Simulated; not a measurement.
# Pr3MgH2: a bulk modulus from differences

It was reached by relaxing an invented guess, and it needn't be the stable form of this composition.

Theory: DFT PBE, scalar-relativistic, plane waves, PAW, and for the lanthanide a 4f-in-core norm-conserving potential. Plane waves to 660 eV, a 6×6×6 mesh through Γ for the 6-atom cell and 0.10 eV Gaussian smearing; no spin polarisation.

```
CELL_PARAMETERS angstrom
5.13228 0.00000 0.00000
0.00000 5.13228 0.00000
0.00000 0.00000 4.96164
ATOMIC_POSITIONS crystal
Pr 0.00000 0.00000 0.00000
Pr 0.50000 0.00000 0.50000
Pr 0.00000 0.50000 0.50000
Mg 0.50000 0.50000 0.00000
H 0.50000 0.50000 0.50000
H 0.00000 0.00000 0.50000
```

The cell was set to several volumes, with shape and atoms relaxed at each where symmetry leaves them free. Pressure is positive in compression, and energies count from the lowest row. No row has a gap on its mesh.

| row | V (Å³/atom) | P (GPa) | ΔE (meV/atom) |
| --- | --- | --- | --- |
| 1 | 19.168 | 7.38 | 54.4 |
| 2 | 19.821 | ? | ? |
| 3 | 20.475 | 3.17 | 12.2 |
| 4 | 21.128 | 1.48 | 2.9 |
| 5 | 21.782 | -0.01 | 0.0 |
| 6 | 22.435 | -1.29 | 2.8 |
| 7 | 23.089 | -2.41 | 10.5 |
| 8 | 23.960 | -3.68 | 27.3 |

**Question.** Find B = −V·ΔP/ΔV from rows 4 and 6 and from rows 1 and 3, and from the two its slope B′ and its value B0 at zero pressure.

**Answer.** Rows 4 and 6 give −(21.128 + 22.435)/2 × (-1.29 − (1.48))/(22.435 − 21.128) = 46.2 GPa at a mean pressure of 0.09 GPa. Rows 1 and 3 give −(19.168 + 20.475)/2 × (3.17 − (7.38))/(20.475 − 19.168) = 63.8 GPa at a mean pressure of 5.28 GPa. So B′ = (63.8 − 46.2)/(5.28 − (0.09)) = 3.39 and B0 = 46.2 − 3.39 × (0.09) = 45.9 GPa. A third-order Birch–Murnaghan fit to all the energies gives B0 = 46.1 GPa and B′ = 3.6.

**Question.** Estimate the pressure and energy of row 2.

**Answer.** From row 5, V0 = 21.782 × (1 + (-0.01)/45.9) = 21.777 Å³/atom. Murnaghan's form P = (B0/B′)·[(V0/V)^B′ − 1] gives (45.9/3.39) × [(21.777/19.821)^3.39 − 1] = 5.09 GPa; the computed pressure is 5.12 GPa, so the estimate is off by -0.03 GPa. The work of compression from row 3, with the mean of the two pressures, gives ΔE = 12.2 + (5.09 + 3.17)/2 × (20.475 − 19.821)/160.2 × 1000 = 29.1 meV/atom (1 eV/Å³ = 160.2 GPa); the computed value is 29.0 meV/atom.

All volumes keep the k mesh of the relaxed cell. A later test with randomly moved atoms came back to the same energy, though modes that don't fit the test's cell weren't probed.

The lanthanide is trivalent by construction, without f bands, f moments or other valences.

Wall time of the runs with 6 atoms in the input, where recorded: PBE fixed-volume relaxation (7 runs), 27 to 43 s each; PBE cell relaxation (2 runs), 64 to 76 s each. They ran on one thread of Arm Neoverse V2. Launch command: `dft run input.yaml --threads 1 --pin off --max-ram 2816MiB --backend cpu --events-out ev --progress --plain --runs-dir out`. The times give a sense of scale, and aren't a controlled comparison. The hosts were shared, and the program was a development build.
